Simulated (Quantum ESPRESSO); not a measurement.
# BAs under changes of volume

One of the cells (14.769 Å³/atom); the others are scaled copies at fixed shape and fractional positions:

```
B As
1.0
     2.09741    1.21094    3.87654
    -2.09741    1.21094    3.87654
     0.00000   -2.42188    3.87654
B As
2 2
Direct
  0.22855 0.22855 0.22855
  0.78015 0.78015 0.78015
  0.90532 0.90532 0.90532
  0.40922 0.40922 0.40922
```

The cell was built by a generator and needn't be a form met in nature.

* Program: Quantum ESPRESSO 7.5
* Functional: BLYP
* Dispersion: D3(BJ)
* Potentials or basis: PseudoDojo 0.4.1 SR PBEsol standard
* Cutoff: 1143 eV
* Density cutoff: 4572 eV
* k mesh: 7 × 7 × 7
* Occupations: fermi-dirac, width 0.2 eV
* Spin: no spin polarisation

| volume (Å³/atom) | energy over the lowest point (meV/atom) | pressure (GPa) | largest force (eV/Å) |
| --- | --- | --- | --- |
| 13.883 | 359.63 | 44.7 | 29.622 |
| 14.178 | 282.10 | 39.8 | 28.313 |
| 14.473 | 213.30 | 35.5 | 27.065 |
| 14.769 | 151.77 | 31.9 | 25.879 |
| 15.064 | ? | ? | ? |
| 15.359 | 45.87 | 26.3 | 23.661 |
| 15.655 | 0.00 | 24.1 | 22.615 |

**Question.** What does the run at 15.064 Å³/atom give?

**Answer.** Energy over the lowest point 96.23 meV/atom; pressure 28.9 GPa; largest force 24.746 eV/Å.

Worked out: A Birch-Murnaghan fit of order 3 (a polynomial in V^(-2/3)) to the other rows has no minimum within the range. It gives 96.23 meV/atom at 15.064 Å³/atom, against the run's 96.23, and -dE/dV = 28.6 GPa, against 28.9.

Energies are extrapolated to zero smearing.

Caveats: the potentials were made for another functional, which shifts forces and pressure; pairwise dispersion overbinds metals, which lowers pressure and volume.

Cost: 7 timed runs behind this (BLYP+D3(BJ) single point; inputs of 4 atoms) took 51 to 69 s of wall time each (median 65 s), on one thread of Intel Xeon 6975P-C (Granite Rapids). Launch command: `OMP_NUM_THREADS=1 pw.x -in pw.in > pw.out`. The hosts were shared with other jobs.
